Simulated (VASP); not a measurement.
Set up this calculation in VASP 6.6.1, as the native input.

| Item | Value |
| --- | --- |
| Task | density of states |
| Functional | PBE |
| Potentials or basis | VASP PAW PBE potentials, release 64 (Zn, Cd, S) |
| Cutoff | 520 eV |
| k mesh | 6 × 4 × 4 |
| Occupations | gaussian, width 0.03 eV |
| Spin | no spin polarisation |
| k mesh for the DOS | 9 × 6 × 6 |
| Occupations for the DOS | tetrahedron |
| Further INCAR settings | ALGO = Normal; EDIFF = 1e-07 |

Crystal: ZnCdS2.

```
Zn Cd S
1.0
     3.99936    0.00000    0.00000
     0.00000    6.99924    0.00000
     0.00000    0.00000    6.58298
Zn Cd S
2 2 4
Direct
  0.00000 0.83897 0.49821
  0.00000 0.16103 0.99821
  0.50000 0.32943 0.50201
  0.50000 0.67057 0.00201
  0.00000 0.14848 0.35758
  0.50000 0.68151 0.39197
  0.00000 0.85152 0.85758
  0.50000 0.31849 0.89197
```

The cell was built by a generator and needn't be a form met in nature.

These files were run (other wordings do the same):

POSCAR

```
ZnCdS2                                  
1.0
    3.9993628950      0.0000000000      0.0000000000
    0.0000000000      6.9992434083      0.0000000000
    0.0000000000      0.0000000000      6.5829812098
  Zn              Cd              S             
     2     2     4
Direct
     0.0000000000000000    0.8389735259574830    0.4982092825057734
     0.0000000000000000    0.1610264740425170    0.9982092825057735
     0.5000000000000000    0.3294281202301351    0.5020112028249812
     0.5000000000000000    0.6705718797698649    0.0020112028249812
     0.0000000000000000    0.1484838780346948    0.3575811740144434
     0.5000000000000000    0.6815098074622634    0.3919701606547943
     0.0000000000000000    0.8515161219653052    0.8575811740144434
     0.5000000000000000    0.3184901925377365    0.8919701606547943
```

INCAR.step1

```
PREC = Accurate
ENCUT = 520
EDIFF = 1E-7
ISMEAR = 0
SIGMA = 0.03
LREAL = False
LASPH = True
NELM = 80
ALGO = Normal
ISIF = 2
LWAVE = False
LCHARG = True
GGA = PE
KPAR = 8
```

KPOINTS.step1

```
regular mesh
0
Gamma
  6 4 4
```

INCAR.step2

```
PREC = Accurate
ENCUT = 520
EDIFF = 1E-7
ISMEAR = -5
SIGMA = 0.03
LREAL = False
LASPH = True
NELM = 80
ALGO = Normal
ISIF = 2
LWAVE = False
LCHARG = False
GGA = PE
LORBIT = 11
KPAR = 8
NEDOS = 1001
ICHARG = 11
```

KPOINTS.step2

```
regular mesh
0
Gamma
  9 6 6
```

Potentials or basis: VASP PAW PBE potentials, release 64 (Zn, Cd, S).

The run is started by

```sh
$ cat potpaw_PBE.64/Zn/POTCAR potpaw_PBE.64/Cd/POTCAR potpaw_PBE.64/S/POTCAR > POTCAR
$ cp INCAR.step1 INCAR
$ cp KPOINTS.step1 KPOINTS
$ mpirun -np 8 vasp_std > vasp.out
$ cp INCAR.step2 INCAR
$ cp KPOINTS.step2 KPOINTS
$ mpirun -np 8 vasp_std > vasp.out
```

Results of the run:

```
Valence electrons inside the program's atomic spheres : Zn 10.74; Cd 10.29; S 3.73, 3.72
```

Run time: 68 s on 8 MPI ranks on AMD EPYC 9R45 (Zen 5) (shared host), peak memory 0.62 GiB a rank.
